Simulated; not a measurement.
**Two states of VGaNi2**

```
Ni V Ga
1.0
     4.13525    0.00000    0.00000
     0.04937   -4.16580    0.00000
     0.00000    0.00000   16.70465
Ni V Ga
4 2 2
Direct
  0.62988 0.89174 0.12707
  0.13561 0.42402 0.30780
  0.13758 0.37339 0.13191
  0.63259 0.91693 0.30199
  0.61565 0.39226 0.04389
  0.13740 0.92194 0.21369
  0.13323 0.88584 0.04238
  0.61365 0.40209 0.21315
```

Single point with PBE. Cutoff 420 eV, PAW datasets, 4×4×1 (shifted by 0.5, 0.5, 0 steps) k mesh, fermi-dirac filling (width 0.0174 eV).

State A: V5 down, V6 down (collinear spin). State B: Ni2 up, V5 down, V6 up (collinear spin).

Problem. Compare the two self-consistent states.

Solution. State B is lower by 10.1 meV an atom at zero smearing.

```csv
state,free energy (meV/atom),largest moment in a small sphere (μB),net moment (μB/cell),gap on mesh (eV),pressure (GPa),largest force (eV/Å)
A,9.9,1.22,2.30,metal,-4.0,1.74
B,0.0,1.56,0.04,0.04 (under the smearing),-3.7,1.75
```

Origin: a slab in vacuum, so it need not be a known compound. Caveats: the exchange-correlation potential is rough where the density is thin; the k mesh is coarse if the cell is a metal; atoms or cell far from equilibrium; stress is the mean over slab and vacuum.

Time and hardware: of two timed runs behind this (inputs of 8 atoms), the shorter took 1.7 min of wall time and the longer 3.1 min, on one thread (processor not recorded). The program was a development build.
